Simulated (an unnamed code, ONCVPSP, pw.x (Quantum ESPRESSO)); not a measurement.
## Equation-of-state test of one ONCV potential (nickel)

ONCVPSP 4.0.1.1 (patched build) input, shortened (lines: element, Z, core and valence counts, functional; n l f; lmax; l rc ep ncon nbas qcut; lloc lpopt rc5 dvloc0; l nproj debl; icmod fcfact rcfact), LDA (Perdew-Wang 92), scalar-relativistic:

```
  Ni 28.00    4    3  -001012      upf
    1    0    2.00
    2    0    2.00
    2    1    6.00
    3    0    2.00
    3    1    6.00
    3    2    8.00
    4    0    2.00
    2
    0    2.40    0.00    4    7    3.50
    1    1.10    0.00    4    9   12.50
    2    1.35    0.00    4    8   12.30
    4    5    0.75   -1.00
    0    1    0.50
    1    2    3.70
    2    2    1.90
    2    0.70    0.95
```

Atomic tests: cutoffs needed: 58 Ha and 65 Ha (the cutoffs (Ha) at which the residual kinetic energy of the hardest occupied pseudo-wave falls to 1 and 0.1 mHa per electron); ghost test: ghosts flagged at negative energy: s at -304.7 eV; no localised positive-energy state flagged; a true bound ghost makes a file unfit for plane-wave use; largest excitation error: +66 meV (all-electron minus pseudo) for 3p6 3d7 4s0, out of 4 test configurations.

Crystal test: fcc Ni in pw.x 7.5, no spin, 16³ k-points, Fermi–Dirac smearing 0.01 Ry, cutoffs 150/600 Ry. The reference is all-electron LAPW (unnamed code) with the same functional, mesh and smearing; V0 and B0 come from Birch–Murnaghan fits to the pressures at five volumes. Errors are pseudo minus all-electron; Δ is the rms difference of the E(V) curves that follow from these fits, minima aligned, over ±6 % about the mean V0. Mesh and smearing are coarse, so the numbers serve the comparison and aren't converged zero-temperature values; the lattice is a test structure that the element need not adopt. Spin polarisation and strong correlation are left out, which matters for this element.

All-electron: a0 = 3.423 Å (V0 = 10.02 Å³/atom), B0 = 254.8 GPa.

Problem. How far does the potential miss the all-electron equation of state?

Solution. mean pressure error (GPa): -53.32. The pressure does not cross zero within the volumes sampled, so no fit is given. The largest radius (2.40 bohr) exceeds half the bond length (2.29 bohr), so the spheres overlap, which is one possible source of error among others. This is a poor potential for the solid. Note: ghosts flagged at negative energy: s at -304.7 eV; no localised positive-energy state flagged. A true bound ghost makes a file unfit for plane-wave use.

```json
{"V (Å³/atom)": "9.508", "P all-electron (GPa)": "15.35", "P pseudo (GPa)": "-39.98"}
{"V (Å³/atom)": "9.758", "P all-electron (GPa)": "7.35", "P pseudo (GPa)": "-46.96"}
{"V (Å³/atom)": "10.008", "P all-electron (GPa)": "0.43", "P pseudo (GPa)": "-52.87"}
{"V (Å³/atom)": "10.258", "P all-electron (GPa)": "-5.55", "P pseudo (GPa)": "-57.87"}
{"V (Å³/atom)": "10.508", "P all-electron (GPa)": "-10.71", "P pseudo (GPa)": "-62.05"}
```

Problem. At the middle volume, how do free energy and pressure move when the wave cutoff is lowered (ecutrho kept at four times it)?

Solution.

| cutoff (Ry) | shift of F (meV/atom) | shift of P (GPa) |
| --- | --- | --- |
| 68 | +23336.2 | -1227.26 |
| 90 | +4336.6 | -325.67 |
| 120 | +405.7 | -34.34 |

The run at the middle volume (145 k-points, 10 iterations) took about 2 min on one core of a shared host (Neoverse-N1, 64 threads, 124 GiB, load 54).
